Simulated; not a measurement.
# Mg₂Ge (antifluorite) under strain

Mg₂Ge (antifluorite), relaxed with r2SCAN in a PAW code. It is cubic, Fm-3m (No. 225); conventional cell a = 6.366 Å, 21.50 Å³ an atom. Ge has 8 Mg at 2.76 Å; Mg has 4 Ge at 2.76 Å.

The axes x, y and z are those of this cell:
```xyz
3
Lattice="0.0000 3.1831 3.1831 3.1831 0.0000 3.1831 3.1831 3.1831 0.0000" Properties=species:S:1:pos:R:3 pbc="T T T"
Ge    0.0000    0.0000    0.0000
Mg    1.5916    1.5916    1.5916
Mg    4.7747    4.7747    4.7747
```

Unstrained: r2SCAN gives an indirect gap of 0.438 eV, from Γ to X; the least direct gap is 1.669 eV at Γ. HSE06 gives an indirect gap of 0.512 eV, from Γ to X; the least direct gap is 1.752 eV at Γ. Meshes: r2SCAN 8×8×8, HSE06 6×6×6. Strains are changes of length per length, and xy shears are angles. After each strain the atoms were relaxed again with r2SCAN within the symmetry that the strain leaves, so tilts or polar shifts that break it weren't tested; points keep the names that they have in the unstrained zone. The values are computed, spin-unpolarised, and not measurements.

Changes of the least gap in eV (an overlap counts as a negative gap):
```
                                                                   strain  volume change (%)  space group  r2SCAN   HSE06  energy rise, r2SCAN (meV/atom)
                                              uniaxial +5.0 % along [111]               +5.0         R-3m  -0.125  -0.130                            17.7
             epitaxial -1.5 % in the xy plane, free normal strain +0.53 %               -2.5       I4/mmm  -0.084  -0.082                             4.4
                              xy shear, engineering strain (angle) -3.0 %                0.0         Immm  -0.156  -0.156                             2.9
epitaxial -1.0 % in the plane normal to [111], free normal strain +0.39 %               -1.6         R-3m  -0.048  -0.046                             1.9
                                         isotropic +4.0 % on every length              +12.5        Fm-3m  +0.079  +0.071                            47.6
```

Uniaxial +5.0 % along [111], other directions held. HSE06: the gap goes from 0.512 to 0.382 eV (-0.130 eV); with r2SCAN the top three valence levels at Γ, degenerate before, become 2+1 from the top over 246 meV. Stress change with r2SCAN, compression positive: xx -2.32, yy -2.32, zz -2.32, xy -1.31, xz -1.31, yz -1.31 GPa.

Epitaxial -1.5 % in the xy plane, free normal strain +0.53 %. HSE06: the gap goes from 0.512 to 0.430 eV (-0.082 eV); with r2SCAN the top three valence levels at Γ, degenerate before, become 2+1 from the top over 100 meV. Stress change with r2SCAN, compression positive: xx +2.20, yy +2.20, zz +0.01 GPa.

Xy shear, engineering strain (angle) -3.0 %. HSE06: the gap goes from 0.512 to 0.356 eV (-0.156 eV); the X points, equivalent before, split by 72 meV, and the conduction bottom lies at those like (1/2, 1/2, 0); with r2SCAN the top three valence levels at Γ, degenerate before, become 1+1+1 from the top over 168 meV. Stress change with r2SCAN, compression positive: xx +0.06, yy +0.06, zz +0.04, xy +1.46 GPa.

Epitaxial -1.0 % in the plane normal to [111], free normal strain +0.39 %. HSE06: the gap goes from 0.512 to 0.466 eV (-0.046 eV); with r2SCAN the top three valence levels at Γ, degenerate before, become 2+1 from the top over 83 meV. Stress change with r2SCAN, compression positive: xx +0.94, yy +0.94, zz +0.94, xy -0.47, xz -0.47, yz -0.47 GPa.

Isotropic +4.0 % on every length. HSE06: the gap goes from 0.512 to 0.583 eV (+0.071 eV). Stress change with r2SCAN, compression positive: xx -5.17, yy -5.17, zz -5.17 GPa. For HSE06, dE_g/d ln V = 0.6 eV over this step.

The runs are scalar-relativistic, without spin-orbit coupling.

The meshes of the hybrids are coarse, so their gaps aren't converged to the digits shown.

The splittings at Γ are without spin-orbit coupling, which regroups them where it is of like size or larger.

Wall-clock times with 3 atoms in the input: r2SCAN single point (6 runs), 1.4 to 3.4 s each; HSE06 single point (6 runs), 25 to 38 s each. They ran on 4 threads of Intel Xeon 6975P-C (Granite Rapids). Launch command: `dft run input.yaml --threads 4 --pin off --max-ram 4608MiB --backend cpu --events-out ev --progress --plain --runs-dir out`. This isn't a like-for-like benchmark. The hosts were shared with other jobs. The program was a development build.
